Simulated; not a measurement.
Theory: DFT PBE, scalar-relativistic, plane waves, PAW. Settings: cutoff 420 eV, Γ-centred meshes spaced at most about 0.3 Å⁻¹, and about 0.25 Å⁻¹ or finer for metals (2π included), Gaussian smearing. No spin polarisation.

Each guess is relaxed in cell and atoms at zero pressure, on a coarse mesh first where it starts far from rest and then on a converged one. The steps can't lower the symmetry of the start, but it can rise. Energies are static (0 K, no zero-point motion).

Two unrelaxed guesses for MgCdS4:

A.

```
Mg Cd S
1.0
     5.55627    0.00000    0.00000
    -2.77813    4.81187    0.00000
     0.00000    0.00000    5.01451
Mg Cd S
1 1 4
Direct
  0.00000 0.00000 0.00000
  0.00000 0.00000 0.50000
  0.33333 0.66667 0.74089
  0.33333 0.66667 0.25911
  0.66667 0.33333 0.25911
  0.66667 0.33333 0.74089
```

B.

```
Mg Cd S
1.0
     4.84328    0.00000    0.00000
     0.00000    4.84328    0.00000
     0.00000    0.00000    6.91160
Mg Cd S
1 1 4
Direct
  0.50000 0.50000 0.50000
  0.00000 0.00000 0.00000
  0.50000 0.00000 0.76288
  0.00000 0.50000 0.23712
  0.50000 0.00000 0.23712
  0.00000 0.50000 0.76288
```

Question: Do they relax into the same structure? If not, which is lower?

Answer: No. B ends lower, by 0.32 eV/atom. A: P6/mmm at 22.3 Å³/atom → P6/mmm at 24.2 Å³/atom; B: P4/mmm at 27.0 Å³/atom → P4/mmm at 20.3 Å³/atom. Counting S atoms around Cd and Mg (those within 1.25 times the shortest such distance or 1.15 times the sum of covalent radii, 1.27 where that leaves under three; the shortest distance is added where it exceeds 1.18 times the sum of covalent radii), the end of A has Mg 12 from 3.6 Å, Cd 12 from 3.4 Å and the end of B has Mg 8, Cd 8. The end of A holds S–S pairs (shortest 1.96 Å); in the end of B the shortest S–S distance is 2.87 Å. End of A. Conventional cell: a = 5.574 Å, c = 5.402 Å. Around Mg lie 2 Cd at 2.70 Å; Cd has 2 Mg at 2.70 Å and 12 S at 3.36 Å; S has 1 S at 1.96 Å, 3 S at 3.22 Å and 3 Cd at 3.36 Å. End of B. Conventional cell: a = 4.061 Å, c = 7.384 Å. Mg is surrounded by 8 S at 2.70 Å; Cd is surrounded by 8 S at 2.79 Å; S is surrounded by 2 Mg at 2.70 Å, 2 Cd at 2.79 Å and 4 S at 2.87 Å.

Ends held by symmetry can be saddle points.
